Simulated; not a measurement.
# PaC (rocksalt): a single-point run

Wanted: a converged single-point run for PaC (rocksalt), and a check of what comes out. The structure is shown as the input types it.

Method: DFT PBEsol, scalar-relativistic, plane waves, PAW.

1 further run of the same task is left out (set aside as unsound or not needed).

**1. The starting structure**

It takes space group Fm-3m (No. 225, cubic). The conventional cell has a = 5.037 Å, b = 5.037 Å, c = 5.037 Å, α = 90.00°, β = 90.00°, γ = 90.00°. Pa (site symmetry m-3m) is surrounded by 6 C at 2.52 Å. C (site symmetry m-3m) is surrounded by 6 Pa at 2.52 Å.

Coordinates:

```cif
data_structure
_symmetry_space_group_name_H-M 'Fm-3m'
_symmetry_Int_Tables_number 225
_cell_length_a 5.0368
_cell_length_b 5.0368
_cell_length_c 5.0368
_cell_angle_alpha 90.000
_cell_angle_beta 90.000
_cell_angle_gamma 90.000
_cell_volume 127.78
loop_
_atom_site_label
_atom_site_type_symbol
_atom_site_symmetry_multiplicity
_atom_site_Wyckoff_symbol
_atom_site_fract_x
_atom_site_fract_y
_atom_site_fract_z
_atom_site_occupancy
Pa1 Pa 4 b 0.50000 0.00000 0.00000 1
C1 C 4 a 0.00000 0.00000 0.00000 1
```

**2. Running it**

File input.yaml:

```yaml
crystal:
  lattice:
    - [0.0, 2.5183750662, 2.5183750662]
    - [2.5183750662, 0.0, 2.5183750662]
    - [2.5183750662, 2.5183750662, 0.0]
  atoms:
    - { symbol: Pa, position: [0.5, 0.5, 0.5], spin: 1.0 }
    - { symbol: C, position: [0.0, 0.0, 0.0] }
basis:
  ecutwfc: 420
  ecutrho_ratio: 4
kpoints:
  mp_grid: { grid: [10, 10, 10] }
hamiltonian:
  xc: pbesol
scf:
  occupations: { method: gaussian, width: 0.05 }
  convergence: { dr2_threshold: -1.0e-06 }
  max_iter: 80
output:
  forces: true
  stress: true
magnetization:
  spin_polarized: true
```

Started as:

```sh
$ dft run input.yaml --threads 4 --pin off --max-ram 4096MiB --backend cpu --events-out ev --progress --plain --runs-dir out
```

Log:

```text
Error: invalid value for `scf.convergence.dr2_threshold`: must be finite and > 0; got -0.000001 eV
```

It took 0.02 s on 4 threads, shared host; peak memory 0.06 GiB.

**3. What went wrong**

The program refused the input before any cycle. It says: «invalid value for `scf.convergence.dr2_threshold`: must be finite and > 0; got -0.000001 eV»

Look at the input: scf.convergence.dr2_threshold is -1.0e-06. The program checks this value's range before starting, and it fails the check.

What to do: delete scf.convergence.dr2_threshold (the default then holds).

**4. Again, with the input mended**

Other changes include starting moments or positions, scf.max_iter, output requests.

input.yaml, as its differences from that of step 2:

```diff
@@ -6,3 +6,3 @@
   atoms:
-    - { symbol: Pa, position: [0.5, 0.5, 0.5], spin: 1.0 }
+    - { symbol: Pa, position: [0.5, 0.5, 0.5], spin: 0.05 }
     - { symbol: C, position: [0.0, 0.0, 0.0] }
@@ -17,4 +17,2 @@
   occupations: { method: gaussian, width: 0.05 }
-  convergence: { dr2_threshold: -1.0e-06 }
-  max_iter: 80
 output:
@@ -22,2 +20,4 @@
   stress: true
+  eigenvalues: true
+  populations: true
 magnetization:
```

Started as:

```sh
$ dft run input.yaml --threads 4 --pin off --max-ram 4096MiB --backend cpu --events-out ev --progress --plain --runs-dir out
```

From the output:

```text
[...]
Basis set: ecut = 420 eV, 609 PW (Γ), exchange–correlation on 48×48×48 points (8 copies of the dense FFT grid, shifted against one another)
[...]
Magnetic group: BNS 225.116 (UNI 1618), of the structure as read, at distance tolerance 3.2e-5 Å
k-points: 47 of 1000
[...]
SCF iter   1: F=—  HF=-13715.329640 eV  |F-HF|=—  |Δ(HF+E_count)|=         —  Δρ=8.34e-2 (↑8.34e-2 ↓4.57e-2)  dr2=3.99e0  dr2_m=7.62e-1  M=0.102 μB ∫|m|=0.124 μB  β_m=0.30  ethr=3.10e-3  ⟨swp⟩=5.9  Hψ=8035  notcnv=0  defer=5
[...]
preconditioner: auto → none  [metal: Δε(μ)=0.015 eV  Ē_g=12.151 eV  σ=0.050 eV  W_gap=0.17  n_scr=8 (ndim 8)  ℏωp=25.4 eV  f_vac=0.000  D(μ)=1.77/eV (n_scr^D=14)  sad-step TF]
SCF iter   2: F=—  HF=-13714.824261 eV  |F-HF|=—  |Δ(HF+E_count)|=   5.05e-1  Δρ=5.62e-2 (↑5.62e-2 ↓2.80e-2)  dr2=1.32e0  dr2_m=3.86e-1  M=0.073 μB ∫|m|=0.110 μB  β_m=0.55  ethr=3.10e-3  ⟨swp⟩=2.4  Hψ=3298  notcnv=0  defer=218
[...]
SCF iter  10: F=-13714.475589 eV  HF=-13714.475589 eV  |F-HF|=2.17e-8  |Δ(HF+E_count)|=   2.67e-7  Δρ=4.11e-6 (↑3.43e-6 ↓4.11e-6)  dr2=2.59e-8  dr2_m=1.02e-10  M=-0.000 μB ∫|m|=0.000 μB  β_m=0.97  ethr=2.90e-10  ⟨swp⟩=7.4  Hψ=8025  notcnv=0
SCF iter  11: F=-13714.475589 eV  HF=-13714.475589 eV  |F-HF|=2.15e-9  |Δ(HF+E_count)|=   4.47e-9  Δρ=1.25e-6 (↑1.14e-6 ↓1.25e-6)  dr2=2.59e-9  dr2_m=4.95e-12  M=-0.000 μB ∫|m|=0.000 μB  ethr=1.52e-10  ⟨swp⟩=2.0  Hψ=4346  notcnv=0
[...]
SCF converged after 11 iterations
Magnetization: -0.0000 μB (8.5000 up, 8.5000 down)
[...]
Free energy (F): -13714.475589 eV
[...]
E sigma→0 (E₀):  -13714.474421 eV
[...]
Fermi energy:    17.285178 eV
[...]
  P = ⅓ Tr σ = 0.0060 GPa (0.060 kbar)
[...]
```

Run time: 3.8 s. Hardware: 4 threads of an Arm CPU, shared host; peak memory 0.44 GiB.

**5. Results**

| quantity | value |
| --- | --- |
| first try | refused |
| cause | value out of range |
| second try | converged, 11 SCF cycles |
| energy (zero set by the potentials) | -13714.4756 eV |
| pressure | 0.01 GPa |
| gap on the mesh | none (metal on this mesh) |
| largest force | 0.000 eV/Å |

What this shows: The mended input goes through in 11 SCF cycles.
